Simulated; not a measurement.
## Structure optimisation: phosphorus, A15

All numbers below come from DFT, LDA (PW92), plane waves (420 eV) with PAW, scalar-relativistic. The PAW files were generated under PBE, with cores re-solved for the functional.

k-point mesh 5×5×5, Fermi-Dirac smearing 0.1 eV, no spin polarisation. Cell and atoms relax.

Starting structure:

```yaml
crystal:
  lattice:
    - [4.95671, 0.00000, 0.00000]
    - [0.00000, 4.95671, 0.00000]
    - [0.00000, 0.00000, 4.95671]
  atoms:
    - { symbol: P, position: [0.00000, 0.00000, 0.00000] }
    - { symbol: P, position: [0.50000, 0.50000, 0.50000] }
    - { symbol: P, position: [0.25000, 0.00000, 0.50000] }
    - { symbol: P, position: [0.75000, 0.00000, 0.50000] }
    - { symbol: P, position: [0.50000, 0.25000, 0.00000] }
    - { symbol: P, position: [0.50000, 0.75000, 0.00000] }
    - { symbol: P, position: [0.00000, 0.50000, 0.25000] }
    - { symbol: P, position: [0.00000, 0.50000, 0.75000] }
```

The pressure at the start is -7.2 GPa. By how much does the volume change?

From 15.22 to 14.01 Å³ per atom, -7.9 %. The final cell has a = 4.822 Å.

How much energy does the relaxation gain?

29.3 meV per atom.

Path of the relaxation (the plane waves are chosen anew near the end, which can shift the energy a little):

```
step  E − E(final) (meV/atom)  V (Å³/atom)  P (GPa)  max force (eV/Å)
   0                    29.31       15.223    -7.18             0.000
   1                    -0.04       14.111    -0.71             0.000
   2                    -0.29       13.998     0.11             0.000
   3                    -0.29       14.013     0.00             0.000
   4                     0.00       14.013    -0.04             0.000
```

Time and hardware: the run behind this (8 atoms in its input) took 7.9 s of wall time on 2 threads (processor not recorded). The program was a development build.
